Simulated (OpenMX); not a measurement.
Runs of OpenMX 3.8.5 on YN. The structure is hexagonal, space group P-6m2 (No. 187). Conventional cell: a = 3.355 Å, b = 3.355 Å, c = 3.053 Å, α = 90.00°, β = 90.00°, γ = 120.00°. Around Y (site symmetry -6m2) lie 6 N at 2.47 Å. N (site symmetry -6m2) is surrounded by 6 Y at 2.47 Å. The cell was built by a generator and needn't be a form met in nature.

| level | gap on the mesh (eV) | pressure (GPa) | largest force (eV/Å) |
| --- | --- | --- | --- |
| PBE+D3(BJ) | 0.27 | -1.8 | 0.03 |
| PBE+D3 | 0.27 | (a) | 0.03 |
| PBE+D4 | 0.27 | -1.7 | 0.03 |
| PBE | 0.27 | 1.7 | 0.03 |

Alike in all rows: task single point; potentials or basis OpenMX 2013 PBE set, Y8.0-s3p2d2, N6.0-s2p2d1, grid cutoff 400 Ry; no spin polarisation; cell as given; k mesh 7 × 7 × 7; smearing fermi-dirac 0.05 eV.

Fill in the values left out.

(a) -0.8.

Caveats: an odd mesh through Γ misses points on the zone boundary, where band edges often lie; the basis of atomic orbitals isn't converged, which shifts pressures, moduli and gaps.

A k mesh can miss the band edges, and the runs leave out spin-orbit coupling on Y.

Not every run made on this cell is shown here.

Wall-clock times with 2 atoms in the input: PBE+D3(BJ) single point, 1.7 min; PBE+D3 single point, 1.7 min; PBE+D4 single point, 1.7 min; PBE single point, 1.7 min. They ran on one thread of Arm Neoverse V1. This isn't a like-for-like benchmark. The hosts were shared with other jobs, which can slow a run.
